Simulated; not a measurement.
Relaxed sheet of LuSI:

```
Lu S I
1.0
     3.90626    0.00000    0.00000
    -1.95313    3.38292    0.00000
     0.00000    0.00000   32.00000
Lu S I
1 1 1
Direct
  0.00000 0.00000 0.50944
  0.33333 0.66667 0.54979
  0.33333 0.66667 0.44076
```

Level of theory: DFT PBE+D3(BJ), scalar-relativistic, plane waves, PAW. Plane waves to 420 eV, a k mesh through Γ of 9×9×1 on the computed 3-atom cell and Gaussian smearing (0.02 eV); no spin polarisation. No periodic images along c.

Atoms relax at each strain; gaps are the least on the k mesh and, where one was run, the band path; stress is positive in compression. Unstrained, the thickness is 3.489 Å; its gap was read on the k mesh alone and doesn't compare with the rows, so it is left out.

(1) How does it respond to biaxial strain?

Spin-orbit coupling is left out, which matters for the bands of heavy elements. The sheet is a generated trial structure of the 1H type, which may not exist.

Answers

(1) 
```
strain (%)  ΔE (meV/cell)  σxx (N/m)  σyy (N/m)      gap  thickness (Å)
        -4          108.6       3.56       3.56  2.02 eV          3.568
        -2           26.2       1.65       1.65  2.24 eV          3.526
        +2           24.5      -1.43      -1.43  2.55 eV          3.454
        +4           94.9      -2.68      -2.68  2.48 eV          3.423
        +7          277.0      -4.24      -4.24  2.36 eV          3.384
```

The stresses at ±2 % give slopes of 77 (xx) and 77 N/m (yy), which are C11 + C12 and C22 + C12 of the sheet. The energy agrees: (ΔE₊ + ΔE₋)/(ε²·A) with A = 13.21 Å² is 154 N/m, against their sum of 154 N/m.

Wall-clock times with 3 atoms in the input, where recorded: PBE+D3(BJ) cell relaxation, 23 s; PBE+D3(BJ) relaxation (5 runs), 38 to 61 s each. They ran on 2 threads of Arm Neoverse V1. Launch command: `dft run input.yaml --threads 2 --pin off --max-ram 5632MiB --backend cpu --events-out ev --progress --plain --runs-dir out`. This isn't a like-for-like benchmark. The hosts were shared, and the program was a development build.
